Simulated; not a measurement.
Input and command of a calculation (plane waves; scalar-relativistic PAW potentials unless the input names others):

```yaml
crystal:
  lattice:
    - [5.175228593, 0.0, 0.0]
    - [-2.5876142965, 4.4818794319, 0.0]
    - [0.0, 0.0, 3.9948356258]
  atoms:
    - { symbol: Al, position: [0.0, 0.0, 0.0] }
    - { symbol: Al, position: [0.5, 0.0, 0.5] }
    - { symbol: Al, position: [0.0, 0.5, 0.5] }
    - { symbol: Al, position: [0.5, 0.5, 0.5] }
    - { symbol: C, position: [0.5, 0.0, 0.0] }
    - { symbol: C, position: [0.0, 0.5, 0.0] }
    - { symbol: C, position: [0.5, 0.5, 0.0] }
basis:
  ecutwfc: 420
kpoints:
  mp_grid: { grid: [12, 12, 10] }
hamiltonian:
  xc: pbe
scf:
  max_iter: 75
output:
  forces: true
  eigenvalues: true
  stress: true
relax:
  adjacent_minimum: "off"
  f_tol: 0.01
  max_steps: 80
  cell: { stress_tol: 0.05 }
```

```bash
dft run input.yaml --threads 1 --pin off --max-ram 2560MiB --backend cpu --events-out ev --progress --plain --runs-dir out
```

Task: What is wrong with this input?

Result: The program refuses it, because of no occupation method (scf.occupations: {"method": "gaussian", "width": 0.1} → not typed). With the sound run's settings it is accepted.

Abridged log:
```
Error: YAML parse error: `scf.occupations.method` is required: fixed only where the cell keeps a band gap throughout the run, explicit beside scf.occupations.values (under evaluate: without them), else a smearing such as fermi_dirac (scf.occupations.width is optional; its entry in the input reference gives the default)
```